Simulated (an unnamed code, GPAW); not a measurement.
# Ballistic transport through a Sn chain with CO on top of one atom, from relaxation to T(E)

Aim: the conductance of a Sn chain with CO on top of one atom after relaxation, and whether geometry, basis or functional moves it most.

Program: GPAW 26.7.0 and the unnamed code. Level of theory: unnamed-code plane waves; relaxation of the junction with the lead ends held, in the first sound run; inputs show where later runs differ. Results are calculated unless marked as measured.

## Step 1: The starting structure

The cell holds 15 atoms: 13 Sn, 1 C and 1 O. Cell: a = 9.000 Å, b = 9.000 Å, c = 35.750 Å, α = 90.0°, β = 90.0°, γ = 90.0°. Regions: left lead, 6 atoms (6 Sn); channel, 3 atoms (1 Sn, 1 C and 1 O); right lead, 6 atoms (6 Sn). Vacuum lies along a and b. The structure is stacked along c, and the current runs across the ab planes.

## Step 2: Relaxation

Transmission follows bond lengths closely, so the atoms between the held lead ends are relaxed first, from a slightly shaken start that lets symmetry break.

input.yaml

```yaml
crystal:
  lattice:
    - [9.0, 0.0, 0.0]
    - [0.0, 9.0, 0.0]
    - [0.0, 0.0, 35.75]
  atoms:
    - { symbol: Sn, position: [0.5, 0.5, 0.0384615385] }
    - { symbol: Sn, position: [0.5, 0.5, 0.1153846154] }
    - { symbol: Sn, position: [0.5, 0.5, 0.1923076923] }
    - { symbol: Sn, position: [0.5, 0.5, 0.2692307692] }
    - { symbol: Sn, position: [0.4952304233, 0.4968781743, 0.3464844238] }
    - { symbol: Sn, position: [0.4982530446, 0.501752054, 0.4237543974] }
    - { symbol: Sn, position: [0.4951882287, 0.5033902126, 0.499500155] }
    - { symbol: C, position: [0.7138580613, 0.5024289631, 0.4995477012] }
    - { symbol: O, position: [0.836438293, 0.5007165931, 0.5002765187] }
    - { symbol: Sn, position: [0.5046442016, 0.5017761467, 0.5783166189] }
    - { symbol: Sn, position: [0.502114067, 0.4994075297, 0.6525669304] }
    - { symbol: Sn, position: [0.5, 0.5, 0.7307692308] }
    - { symbol: Sn, position: [0.5, 0.5, 0.8076923077] }
    - { symbol: Sn, position: [0.5, 0.5, 0.8846153846] }
    - { symbol: Sn, position: [0.5, 0.5, 0.9615384615] }
kpoints:
  mp_grid: { grid: [1, 1, 2] }
hamiltonian:
  xc: pbe
scf:
  occupations: { method: fermi_dirac, width: 0.1 }
relax:
  f_tol: 0.03
  max_steps: 80
  constraints: [{ sites: [0, 1, 2, 3, 11, 12, 13, 14] }]
```

The run is started by

```sh
$ dft run input.yaml --threads 4 --pin off --max-ram 8192MiB --backend cpu --events-out ev --progress --plain --runs-dir out
```

Numbers of over 12 decimals in the logs are rounded to 6 here.

What it wrote:

```text
Engine: dft, aarch64-unknown-linux-gnu
Pseudopotentials: kind: paw
Pseudopotential: Sn, paw, valence charge 14, recommended cutoff 420 eV (normal), Sn.paw
Pseudopotential: C, paw, valence charge 4, recommended cutoff 420 eV (normal), C.paw
Pseudopotential: O, paw, valence charge 6, recommended cutoff 420 eV (normal), O.paw
Functional definition: PBE
  parameter kappa = 0.804
  parameter beta = 0.066725
  exchange = pbe_x(kappa = kappa, mu = beta*pi^2/3)
  correlation = pbe_c(beta = beta)
Crystal: 15 atoms, lattice volume = 2895.750 Å³
Basis set: ecut = 420 eV, 56539 PW (Γ), exchange–correlation on 128×128×480 points (8 copies of the dense FFT grid, shifted against one another)
Bands: 116, of which v1, the nominal top of the filled ones, is band 96 counted from 1 (95 counted from 0)
Symmetry: 1 space group operations
Space group: P1 (ITA 1), of the structure as read, at distance tolerance 1.4e-4 Å
k-points: 2
Non-local potential: Sn, projectors of the file, l = 0: 2, l = 1: 2, l = 2: 2, l = 3: 2
Non-local potential: C, projectors of the file, l = 0: 2, l = 1: 2, l = 2: 1
Non-local potential: O, projectors of the file, l = 0: 2, l = 1: 2, l = 2: 1
PAW form: soft (Blöchl's): semilocal exchange-correlation on the pseudo side does not see the compensation charge
PAW one-centre angular grid: Sn, 590 points (default); XC on 64 Gauss nodes
PAW one-centre angular grid: C, 110 points (default); XC on 64 Gauss nodes
PAW one-centre angular grid: O, 110 points (default); XC on 64 Gauss nodes
Initial density: superposition of atomic densities (neutral atoms: chi_scale 0, normalization atom), corrected by the library's trained network
Initial wavefunctions: pseudopotential atomic-orbital guess
Functional: x = pbe(κ = 0.804, μ = 0.219515), c = pbe(β = 0.066725)
SCF iter   1: F=—  HF=-79113.919172 eV  |F-HF|=—  |Δ(HF+E_count)|=         —  Δρ=2.36e-3  dr2=9.41e-1  ethr=1.77e-3  ⟨swp⟩=6.0  Hψ=1004  notcnv=0
preconditioner: auto → LDOS  [metal: Δε(μ)=0.141 eV  Ē_g=5.698 eV  σ=0.100 eV  W_gap=0.33  n_scr=278 (ndim 8)  ℏωp=5.3 eV  f_vac=0.716  D(μ)=16.01/eV (n_scr^D=50)  β→1.0]
SCF iter   2: F=—  HF=-79113.826482 eV  |F-HF|=—  |Δ(HF+E_count)|=   9.27e-2  Δρ=9.66e-4  dr2=5.99e-2  ethr=4.90e-4  ⟨swp⟩=4.0  Hψ=390  notcnv=0  defer=1
SCF iter   3: F=—  HF=-79113.834169 eV  |F-HF|=—  |Δ(HF+E_count)|=   7.69e-3  Δρ=4.16e-4  dr2=1.03e-2  ethr=3.12e-5  ⟨swp⟩=2.0  Hψ=462  notcnv=0  defer=1
SCF iter   4: F=—  HF=-79113.833538 eV  |F-HF|=—  |Δ(HF+E_count)|=   6.31e-4  Δρ=9.67e-5  dr2=5.14e-4  ethr=5.36e-6  ⟨swp⟩=2.0  Hψ=421  notcnv=0  defer=1
SCF iter   5: F=—  HF=-79113.833651 eV  |F-HF|=—  |Δ(HF+E_count)|=   1.13e-4  Δρ=3.62e-5  dr2=6.89e-5  ethr=2.68e-7  ⟨swp⟩=2.0  Hψ=423  notcnv=0  defer=1
SCF iter   6: F=-79113.833668 eV  HF=-79113.833668 eV  |F-HF|=4.16e-7  |Δ(HF+E_count)|=   1.73e-5  Δρ=1.17e-5  dr2=6.42e-6  ethr=1.17e-8  ⟨swp⟩=6.0  Hψ=760  notcnv=0
SCF 1 converged in 6 iterations: F = -79113.833668 eV  dr2 = 6.42e-6
  greatest PAW one-centre occupation: 0.991 electrons in one spin orbital (limit 2), on the Sn atom at site 11 (counted from 0), in its partial waves of l = 2
relax step   1: F+E_penalty+E_count = -79113.83366762 eV  Δ(F+E_penalty+E_count) = +0.000e0 eV  max|allowed force component| = 6.782e0 eV/Å  Δτ_max = 0.0000 Å  (6 SCF iters, dr2 threshold 2.25e-5 eV, accepted)
Initial density: handed on by an earlier stage of this run
Initial wavefunctions: those handed on with the density
iter 1 solved again at ethr=2.90e-4 eV; its pass at ethr=3.10e-3 eV (dr2=5.58e-1 eV) is discarded
SCF iter   1: F=—  HF=-79114.548817 eV  |F-HF|=—  |Δ(HF+E_count)|=         —  Δρ=2.95e-3  dr2=5.50e-1  ethr=2.90e-4  ⟨swp⟩=1.0  Hψ=1031  notcnv=0
preconditioner: auto → LDOS  [metal: Δε(μ)=0.102 eV  Ē_g=5.666 eV  σ=0.100 eV  W_gap=0.25  n_scr=278 (ndim 8)  ℏωp=5.3 eV  f_vac=0.705  D(μ)=15.94/eV (n_scr^D=50)  β→1.0]
SCF iter   2: F=—  HF=-79114.489061 eV  |F-HF|=—  |Δ(HF+E_count)|=   5.98e-2  Δρ=1.11e-3  dr2=5.17e-2  ethr=2.86e-4  ⟨swp⟩=3.5  Hψ=471  notcnv=0
SCF iter   3: F=—  HF=-79114.483284 eV  |F-HF|=—  |Δ(HF+E_count)|=   5.78e-3  Δρ=4.16e-4  dr2=8.68e-3  ethr=2.69e-5  ⟨swp⟩=2.0  Hψ=497  notcnv=0
SCF iter   4: F=—  HF=-79114.481343 eV  |F-HF|=—  |Δ(HF+E_count)|=   1.94e-3  Δρ=1.24e-4  dr2=7.45e-4  ethr=4.52e-6  ⟨swp⟩=2.0  Hψ=422  notcnv=0
SCF iter   5: F=-79114.481270 eV  HF=-79114.481287 eV  |F-HF|=1.71e-5  |Δ(HF+E_count)|=   5.61e-5  Δρ=3.25e-5  dr2=6.53e-5  ethr=5.21e-8  ⟨swp⟩=4.0  Hψ=943  notcnv=0
SCF 2 converged in 5 iterations: F = -79114.481270 eV  dr2 = 6.53e-5
  greatest PAW one-centre occupation: 0.991 electrons in one spin orbital (limit 2), on the Sn atom at site 9 (counted from 0), in its partial waves of l = 2
relax step   2: F+E_penalty+E_count = -79114.48127008 eV  Δ(F+E_penalty+E_count) = -6.476e-1 eV  max|allowed force component| = 1.234e0 eV/Å  Δτ_max = 0.1926 Å  (5 SCF iters, dr2 threshold 1.00e-4 eV, accepted)
iter 1 solved again at ethr=1.14e-4 eV; its pass at ethr=3.10e-3 eV (dr2=2.19e-1 eV) is discarded
SCF iter   1: F=—  HF=-79114.722966 eV  |F-HF|=—  |Δ(HF+E_count)|=         —  Δρ=2.22e-3  dr2=2.12e-1  ethr=1.14e-4  ⟨swp⟩=1.5  Hψ=910  notcnv=0
preconditioner: auto → LDOS  [metal: Δε(μ)=0.063 eV  Ē_g=5.652 eV  σ=0.100 eV  W_gap=0.16  n_scr=278 (ndim 8)  ℏωp=5.3 eV  f_vac=0.705  D(μ)=15.16/eV (n_scr^D=38)  β→1.0]
SCF iter   2: F=—  HF=-79114.710222 eV  |F-HF|=—  |Δ(HF+E_count)|=   1.27e-2  Δρ=6.43e-4  dr2=1.51e-2  ethr=1.10e-4  ⟨swp⟩=2.0  Hψ=457  notcnv=0
SCF iter   3: F=—  HF=-79114.709316 eV  |F-HF|=—  |Δ(HF+E_count)|=   9.06e-4  Δρ=3.40e-4  dr2=4.54e-3  ethr=7.88e-6  ⟨swp⟩=2.0  Hψ=427  notcnv=0
SCF iter   4: F=—  HF=-79114.707994 eV  |F-HF|=—  |Δ(HF+E_count)|=   1.32e-3  Δρ=7.81e-5  dr2=1.93e-4  ethr=2.36e-6  ⟨swp⟩=2.0  Hψ=420  notcnv=0
SCF iter   5: F=-79114.708001 eV  HF=-79114.708003 eV  |F-HF|=1.89e-6  |Δ(HF+E_count)|=   8.60e-6  Δρ=2.19e-5  dr2=1.91e-5  ethr=4.96e-8  ⟨swp⟩=4.0  Hψ=944  notcnv=0
SCF 3 converged in 5 iterations: F = -79114.708001 eV  dr2 = 1.91e-5
  greatest PAW one-centre occupation: 0.992 electrons in one spin orbital (limit 2), on the Sn atom at site 6 (counted from 0), in its partial waves of l = 2
relax step   3: F+E_penalty+E_count = -79114.70800079 eV  Δ(F+E_penalty+E_count) = -2.267e-1 eV  max|allowed force component| = 8.420e-1 eV/Å  Δτ_max = 0.1923 Å  (5 SCF iters, dr2 threshold 9.52e-5 eV, accepted)
[... from here on, the SCF cycles and remarks between the steps are left out ...]
relax step   4: F+E_penalty+E_count = -79114.86917276 eV  Δ(F+E_penalty+E_count) = -1.612e-1 eV  max|allowed force component| = 4.235e-1 eV/Å  Δτ_max = 0.1954 Å  (5 SCF iters, dr2 threshold 4.43e-5 eV, accepted)
relax step   5: F+E_penalty+E_count = -79114.94945180 eV  Δ(F+E_penalty+E_count) = -8.028e-2 eV  max|allowed force component| = 2.485e-1 eV/Å  Δτ_max = 0.1942 Å  (5 SCF iters, dr2 threshold 4.54e-5 eV, accepted)
relax step   6: F+E_penalty+E_count = -79114.99981441 eV  Δ(F+E_penalty+E_count) = -5.036e-2 eV  max|allowed force component| = 9.670e-2 eV/Å  Δτ_max = 0.1950 Å  (6 SCF iters, dr2 threshold 1.56e-5 eV, accepted)
relax step   7: F+E_penalty+E_count = -79115.02190309 eV  Δ(F+E_penalty+E_count) = -2.209e-2 eV  max|allowed force component| = 1.557e-1 eV/Å  Δτ_max = 0.2000 Å  (6 SCF iters, dr2 threshold 1.42e-6 eV, accepted)
relax step   8: F+E_penalty+E_count = -79115.02672888 eV  Δ(F+E_penalty+E_count) = -4.826e-3 eV  max|allowed force component| = 3.695e-2 eV/Å  Δτ_max = 0.0695 Å  (5 SCF iters, dr2 threshold 3.67e-6 eV, accepted)
relax step   9: F+E_penalty+E_count = -79115.02713369 eV  Δ(F+E_penalty+E_count) = -4.048e-4 eV  max|allowed force component| = 6.031e-3 eV/Å  Δτ_max = 0.0271 Å  (6 SCF iters, accepted)
relax step  10: F+E_penalty+E_count = -79115.02750550 eV  Δ(F+E_penalty+E_count) = -3.718e-4 eV  max|allowed force component| = 3.283e-2 eV/Å  Δτ_max = 0.0531 Å  (7 SCF iters, accepted)
relax step  11: F+E_penalty+E_count = -79115.02763076 eV  Δ(F+E_penalty+E_count) = -1.253e-4 eV  max|allowed force component| = 2.957e-2 eV/Å  Δτ_max = 0.0320 Å  (6 SCF iters, accepted)
relax step  12: F+E_penalty+E_count = -79115.02790812 eV  Δ(F+E_penalty+E_count) = -2.774e-4 eV  max|allowed force component| = 4.040e-2 eV/Å  Δτ_max = 0.0910 Å  (7 SCF iters, accepted)
relax step  13: F+E_penalty+E_count = -79115.02813390 eV  Δ(F+E_penalty+E_count) = -2.258e-4 eV  max|allowed force component| = 2.920e-1 eV/Å  Δτ_max = 0.1928 Å  (6 SCF iters, dr2 threshold 1.32e-6 eV, accepted)
relax step  14: F+E_penalty+E_count = -79115.02889025 eV  Δ(F+E_penalty+E_count) = -7.563e-4 eV  max|allowed force component| = 2.014e-1 eV/Å  Δτ_max = 0.0325 Å  (4 SCF iters, dr2 threshold 8.53e-5 eV, accepted)
relax step  15: F+E_penalty+E_count = -79115.03055062 eV  Δ(F+E_penalty+E_count) = -1.660e-3 eV  max|allowed force component| = 3.567e-1 eV/Å  Δτ_max = 0.1966 Å  (5 SCF iters, dr2 threshold 1.93e-5 eV, accepted)
relax step  16: F+E_penalty+E_count = -79115.03178240 eV  Δ(F+E_penalty+E_count) = -1.232e-3 eV  max|allowed force component| = 2.603e-1 eV/Å  Δτ_max = 0.0877 Å  (5 SCF iters, dr2 threshold 6.05e-5 eV, accepted)
relax step  17: F+E_penalty+E_count = -79115.03285054 eV  Δ(F+E_penalty+E_count) = -1.068e-3 eV  max|allowed force component| = 1.288e-1 eV/Å  Δτ_max = 0.0510 Å  (4 SCF iters, dr2 threshold 3.61e-5 eV, accepted)
relax step  18: F+E_penalty+E_count = -79115.03496512 eV  Δ(F+E_penalty+E_count) = -2.115e-3 eV  max|allowed force component| = 1.827e-1 eV/Å  Δτ_max = 0.1967 Å  (6 SCF iters, dr2 threshold 4.06e-6 eV, accepted)
relax step  19: F+E_penalty+E_count = -79115.03512728 eV  Δ(F+E_penalty+E_count) = -1.622e-4 eV  max|allowed force component| = 4.147e-1 eV/Å  Δτ_max = 0.1950 Å  (6 SCF iters, dr2 threshold 8.17e-6 eV, accepted)
relax step  20: F+E_penalty+E_count = -79115.03610062 eV  Δ(F+E_penalty+E_count) = -9.733e-4 eV  max|allowed force component| = 2.163e-1 eV/Å  Δτ_max = 0.0543 Å  (4 SCF iters, dr2 threshold 1.00e-4 eV, accepted)
relax step  21: F+E_penalty+E_count = -79115.03651881 eV  Δ(F+E_penalty+E_count) = -4.182e-4 eV  max|allowed force component| = 1.007e-1 eV/Å  Δτ_max = 0.0168 Å  (4 SCF iters, dr2 threshold 1.27e-5 eV, accepted)
relax step  22: F+E_penalty+E_count = -79115.03718467 eV  Δ(F+E_penalty+E_count) = -6.659e-4 eV  max|allowed force component| = 2.852e-2 eV/Å  Δτ_max = 0.0839 Å  (5 SCF iters, dr2 threshold 2.20e-6 eV, accepted)
relax step  23: F+E_penalty+E_count = -79115.03718518 eV  Δ(F+E_penalty+E_count) = -5.051e-7 eV  max|allowed force component| = 2.849e-2 eV/Å  Δτ_max = 0.0000 Å  (3 SCF iters, accepted)
SCF iter   1: F=—  HF=-79115.065538 eV  |F-HF|=—  |Δ(HF+E_count)|=         —  Δρ=2.52e-3  dr2=8.62e-2  ethr=4.22e-4  ⟨swp⟩=5.0  Hψ=807  notcnv=0
preconditioner: auto → LDOS  [metal: Δε(μ)=0.075 eV  Ē_g=5.539 eV  σ=0.100 eV  W_gap=0.18  n_scr=278 (ndim 8)  ℏωp=5.3 eV  f_vac=0.700  D(μ)=14.86/eV (n_scr^D=38)  β→1.0]
SCF iter   2: F=—  HF=-79115.050122 eV  |F-HF|=—  |Δ(HF+E_count)|=   1.54e-2  Δρ=1.14e-3  dr2=3.17e-2  ethr=4.49e-5  ⟨swp⟩=3.0  Hψ=573  notcnv=0
SCF iter   3: F=—  HF=-79115.037638 eV  |F-HF|=—  |Δ(HF+E_count)|=   1.25e-2  Δρ=1.29e-4  dr2=2.31e-4  ethr=1.65e-5  ⟨swp⟩=2.0  Hψ=456  notcnv=0
SCF iter   4: F=—  HF=-79115.037666 eV  |F-HF|=—  |Δ(HF+E_count)|=   2.82e-5  Δρ=3.24e-5  dr2=3.71e-5  ethr=1.20e-7  ⟨swp⟩=3.0  Hψ=429  notcnv=0
SCF iter   5: F=—  HF=-79115.037882 eV  |F-HF|=—  |Δ(HF+E_count)|=   2.16e-4  Δρ=8.55e-6  dr2=2.33e-6  ethr=1.93e-8  ⟨swp⟩=2.0  Hψ=417  notcnv=0
SCF iter   6: F=—  HF=-79115.037884 eV  |F-HF|=—  |Δ(HF+E_count)|=   2.20e-6  Δρ=2.49e-6  dr2=1.79e-7  ethr=1.22e-9  ⟨swp⟩=2.0  Hψ=435  notcnv=0
SCF iter   7: F=-79115.037884 eV  HF=-79115.037884 eV  |F-HF|=5.46e-9  |Δ(HF+E_count)|=   1.39e-7  Δρ=6.62e-7  dr2=1.30e-8  ethr=5.21e-11  ⟨swp⟩=5.0  Hψ=873  notcnv=0
SCF 24 converged in 7 iterations: F = -79115.037884 eV  dr2 = 1.30e-8
relax step  24: F+E_penalty+E_count = -79115.03788412 eV  Δ(F+E_penalty+E_count) = -6.989e-4 eV  max|allowed force component| = 7.359e-3 eV/Å  Δτ_max = 0.1357 Å  (7 SCF iters, accepted)
SCF converged after 7 iterations
Free energy (F): -79115.037884 eV
Harris-Foulkes:  -79115.037884 eV  (|F-HF|=5.46e-9)
Internal energy: -79114.543594 eV  (E = F + TS)
E sigma→0 (E₀):  -79114.790739 eV
Entropy (-TS):   -0.494290 eV (-32.953 meV/atom)
Fermi energy:    -2.471087 eV
--- Per-component energies (eV) ---
  E_band       = -3547.334072
  E_kinetic    = 2657.901545
  E_local      = -38458.872069  (includes V_loc(G=0)·N_el)
  E_nonlocal   = -347.981579
  E_hartree    = 19299.426932
  E_xc         = -5072.980700
  E_vxc        = -1368.582039  (∫ρ·V_xc dr)
  E_paw        = -54008.553640  (= ΣΔE_a)
  E_vpaw       = -4628.657604  (= ΣTr[D̂ρ^β])
  E_aug_tail   = 0.002434  (compensation charges beyond the density's cutoff)
  E_ewald      = -3183.486517
  E_smearing   = -0.494290  (= −TS)
  E_closure    = -0.000000  (closes the sum)
  Σ components = -79115.037884   (vs F -79115.037884, Δ=0.00e0)
--- Forces (eV/Å), atoms counted from 1 ---
  atom   1  Sn    -0.00359203    -0.00178699    -0.11987854
  atom   2  Sn    -0.03316636    -0.02235805    -0.05048437
  atom   3  Sn     0.00664834     0.00486178     0.05322974
  atom   4  Sn     0.02979736     0.01391022     0.64324438
  atom   5  Sn     0.00409991     0.00517660     0.00268071
  atom   6  Sn    -0.00523366    -0.00355918    -0.00342840
  atom   7  Sn     0.00545903     0.00224034     0.00013285
  atom   8  C     -0.00322691    -0.00204859    -0.00153012
  atom   9  O      0.00058428     0.00735854     0.00050617
  atom  10  Sn    -0.00439640    -0.00306345     0.00391974
  atom  11  Sn     0.00295748     0.00411017    -0.00190316
  atom  12  Sn     0.02970195     0.01356593    -0.64414028
  atom  13  Sn     0.00687151     0.00511796    -0.05341232
  atom  14  Sn    -0.03303177    -0.02201572     0.05314097
  atom  15  Sn    -0.00348010    -0.00146891     0.11792755
  max |Σ_I F_I| component: 4.06e-5 eV/Å
--- Relaxed structure (24 steps of the walk, 24 accepted, 0 SCFs on fresh bases) ---
  F+E_penalty+E_count = -79115.03788412 eV   max|allowed force component| = 7.359e-3 eV/Å
  atoms:
    - { symbol: Sn, position: [0.5, 0.5, 0.0384615385] }
    - { symbol: Sn, position: [0.5, 0.5, 0.1153846154] }
    - { symbol: Sn, position: [0.5, 0.5, 0.1923076923] }
    - { symbol: Sn, position: [0.5, 0.5, 0.2692307692] }
    - { symbol: Sn, position: [0.418478, 0.447470, 0.345018] }
    - { symbol: Sn, position: [0.540156, 0.512259, 0.416898] }
    - { symbol: Sn, position: [0.459761, 0.469170, 0.499934] }
    - { symbol: C, position: [0.681147, 0.578365, 0.500053] }
    - { symbol: O, position: [0.796447, 0.635110, 0.500060] }
    - { symbol: Sn, position: [0.540016, 0.512240, 0.582933] }
    - { symbol: Sn, position: [0.418748, 0.448294, 0.654913] }
    - { symbol: Sn, position: [0.5, 0.5, 0.7307692308] }
    - { symbol: Sn, position: [0.5, 0.5, 0.8076923077] }
    - { symbol: Sn, position: [0.5, 0.5, 0.8846153846] }
    - { symbol: Sn, position: [0.5, 0.5, 0.9615384615] }
```

Elapsed: 3.5 min, on 4 threads of Arm Neoverse V1, shared host; peak memory 3.7 GiB.

Step by step (22 of 24):

```tsv
step	energy less that of the first step (eV)	largest force component (eV/Å)
1	0.0000	6.7823
2	-0.6476	1.2340
3	-0.8743	0.8420
4	-1.0355	0.4235
5	-1.1158	0.2485
6	-1.1661	0.0967
8	-1.1931	0.0369
9	-1.1935	0.0060
10	-1.1938	0.0328
11	-1.1940	0.0296
12	-1.1942	0.0404
13	-1.1945	0.2920
14	-1.1952	0.2014
15	-1.1969	0.3567
16	-1.1981	0.2603
17	-1.1992	0.1288
19	-1.2015	0.4147
20	-1.2024	0.2163
21	-1.2029	0.1007
22	-1.2035	0.0285
23	-1.2035	0.0285
24	-1.2042	0.0074
```

The atoms that moved most (Å):

```tsv
atom	dx	dy	dz	length
O9	-0.360	1.210	-0.008	1.262
Sn11	-0.750	-0.460	0.084	0.884
Sn5	-0.691	-0.445	-0.052	0.823
C8	-0.294	0.683	0.018	0.744
Sn6	0.377	0.095	-0.245	0.460
Sn7	-0.319	-0.308	0.016	0.444
Sn10	0.318	0.094	0.165	0.371
```

Final coordinates:

```cif
data_structure
_symmetry_space_group_name_H-M 'P 1'
_symmetry_Int_Tables_number 1
_cell_length_a 9.0000
_cell_length_b 9.0000
_cell_length_c 35.7500
_cell_angle_alpha 90.000
_cell_angle_beta 90.000
_cell_angle_gamma 90.000
_cell_volume 2895.75
loop_
_atom_site_label
_atom_site_type_symbol
_atom_site_fract_x
_atom_site_fract_y
_atom_site_fract_z
_atom_site_occupancy
Sn1 Sn 0.50000 0.50000 0.03846 1
Sn2 Sn 0.50000 0.50000 0.11538 1
Sn3 Sn 0.50000 0.50000 0.19231 1
Sn4 Sn 0.50000 0.50000 0.26923 1
Sn5 Sn 0.41848 0.44747 0.34502 1
Sn6 Sn 0.54016 0.51226 0.41690 1
Sn7 Sn 0.45976 0.46917 0.49993 1
C8 C 0.68115 0.57836 0.50005 1
O9 O 0.79645 0.63511 0.50006 1
Sn10 Sn 0.54002 0.51224 0.58293 1
Sn11 Sn 0.41875 0.44829 0.65491 1
Sn12 Sn 0.50000 0.50000 0.73077 1
Sn13 Sn 0.50000 0.50000 0.80769 1
Sn14 Sn 0.50000 0.50000 0.88462 1
Sn15 Sn 0.50000 0.50000 0.96154 1
```

Numbers from this step:

- free energy: -79115.0379 eV
- smearing term TS: 0.4943 eV
- symmetry operations: 1

The relaxation lowered the energy of the cell by 1.20 eV.

(Continued in part 2 of 4.)

[Logs are printed without paths, hosts, clocks, repeated set-up lines and the standing remarks that a program may print on its own settings, such as how far it seeks lower states.]

[Hosts, paths, dates, database ids (printed as entryN), source tags and the programs' standing remarks are cut or masked in the printed files.]
